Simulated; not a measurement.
Computed with an electronic-structure code, DFT PBE, scalar-relativistic, plane waves, PAW. All cells share a 420 eV cutoff and Γ-centred k meshes spaced at most about 0.3 Å⁻¹ (about 0.25 or finer for metals, 2π included). No spin polarisation.

Each guess is relaxed in cell and atoms at zero pressure, on a coarse mesh first where it starts far from rest and then on a converged one. The steps can't lower the symmetry of the start, but it can rise. Energies are static (0 K, no zero-point motion).

Two unrelaxed guesses for Ta3AlN4:

A.

```xyz
8
Lattice="4.7480 0.0000 0.0000 0.0000 4.7480 0.0000 0.0000 0.0000 4.7480" Properties=species:S:1:pos:R:3 pbc="T T T"
Ta    0.0000    0.0000    2.3740
Ta    2.3740    0.0000    0.0000
Ta    0.0000    2.3740    0.0000
Al    2.3740    2.3740    2.3740
N     2.3740    2.3740    0.0000
N     0.0000    2.3740    2.3740
N     2.3740    0.0000    2.3740
N     0.0000    0.0000    0.0000
```

B.

```xyz
8
Lattice="3.1578 0.0000 0.0000 -1.5789 2.7347 0.0000 0.0000 0.0000 12.3946" Properties=species:S:1:pos:R:3 pbc="T T T"
Ta    0.0000    1.8231    0.0000
Ta    0.0000    1.8231    3.0986
Ta    0.0000    1.8231    9.2959
Al    0.0000    1.8231    6.1973
N     0.0000    0.0000   10.8452
N     0.0000    0.0000    1.5493
N     0.0000    0.0000    4.6480
N     0.0000    0.0000    7.7466
```

Problem. Which guess leads to the lower structure, and by how much?

Solution. B ends lower, by 249 meV/atom. A: Pm-3m at 13.4 Å³/atom → Pm-3m at 10.5 Å³/atom; B: P-6m2 at 13.4 Å³/atom → P-6m2 at 10.5 Å³/atom. Counting N atoms around Al and Ta (those within 1.25 times the shortest such distance or 1.15 times the sum of covalent radii), the end of A and the end of B both have Ta 6, Al 6. End of A. Conventional cell: a = 4.380 Å. Ta is surrounded by 6 N at 2.19 Å, 4 Al at 3.10 Å and 8 Ta at 3.10 Å; Al is surrounded by 6 N at 2.19 Å and 12 Ta at 3.10 Å; N on a site of symmetry 4/mmm is surrounded by 2 Al at 2.19 Å and 4 Ta at 2.19 Å; 1 more site not described. End of B. Conventional cell: a = 2.934 Å, c = 11.264 Å. Ta on a site of symmetry 3m has 6 N at 2.23 Å, 1 Al at 2.73 Å and 7 Ta at 2.90–2.93 Å; around Al lie 6 N at 2.13 Å and 2 Ta at 2.73 Å; N on its first site has 3 Al at 2.13 Å and 3 Ta at 2.23 Å; 2 more sites not described.

Ends held by symmetry can be saddle points. These runs have no spin–orbit coupling, which can matter for Ta.
